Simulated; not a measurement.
Computed with DFT PBE, scalar-relativistic, plane waves, PAW. Settings: cutoff 420 eV, Γ-centred meshes spaced at most about 0.3 Å⁻¹, and about 0.25 Å⁻¹ or finer for metals (2π included), Gaussian smearing. No spin polarisation.

All energies are static (0 K, no zero-point motion).

Two relaxed structures of In3Se2:

A.

```
In Se
1.0
     2.08390    1.20314    9.30833
    -2.08390    1.20314    9.30833
     0.00000   -2.40628    9.30833
In Se
3 2
Cartesian
  0.0000 0.0000 22.1771
  0.0000 0.0000 5.7479
  0.0000 0.0000 0.0000
  0.0000 0.0000 11.3288
  0.0000 0.0000 16.5961
```

B.

```
In Se
1.0
     4.30782    0.00000    0.00000
    -2.15391    3.73068    0.00000
     0.00000    0.00000   19.74463
In Se
6 4
Direct
  0.33333 0.66667 0.82907
  0.66667 0.33333 0.32907
  0.66667 0.33333 0.17093
  0.33333 0.66667 0.67093
  0.00000 0.00000 0.00000
  0.00000 0.00000 0.50000
  0.66667 0.33333 0.90075
  0.33333 0.66667 0.40075
  0.66667 0.33333 0.59925
  0.33333 0.66667 0.09925
```

Task: Which would you expect to be lower, and how large is the difference?

Result: A is lower, by 77 meV/atom. A has the anti-tetradymite type, space group R-3m (No. 166), 28.0 Å³/atom and no gap on its mesh; B has space group P6_3/mmc (No. 194), 31.7 Å³/atom and no gap. Counting Se atoms around In (those within 1.25 times the shortest such distance or 1.15 times the sum of covalent radii, 1.27 where that leaves under three; the shortest distance is added where it exceeds 1.18 times the sum of covalent radii; a slash parts the counts of unlike sites), A has In 3/6 from 3.1 Å and B has In 3/6 from 3.2 Å. The denser one is the lower, and pressure would at first widen the difference. In A, around In on a site of symmetry 3m lie 3 Se at 2.86 Å and 3 In at 3.25 Å; In on a site of symmetry -3m has 6 Se at 3.14 Å; Se is surrounded by 3 In at 2.86 Å and 3 In at 3.14 Å. In B, around In on a site of symmetry 3m lie 3 Se at 2.86 Å and 1 In at 3.12 Å; around In on a site of symmetry -3m lie 6 Se at 3.17 Å; around Se lie 3 In at 2.86 Å and 3 In at 3.17 Å. Both come from invented guesses.

In R-3m an odd number of electrons in the primitive cell allows no gap without spin; a larger cell or a magnetic state could open one. Cells relaxed within their symmetry can be saddle points.
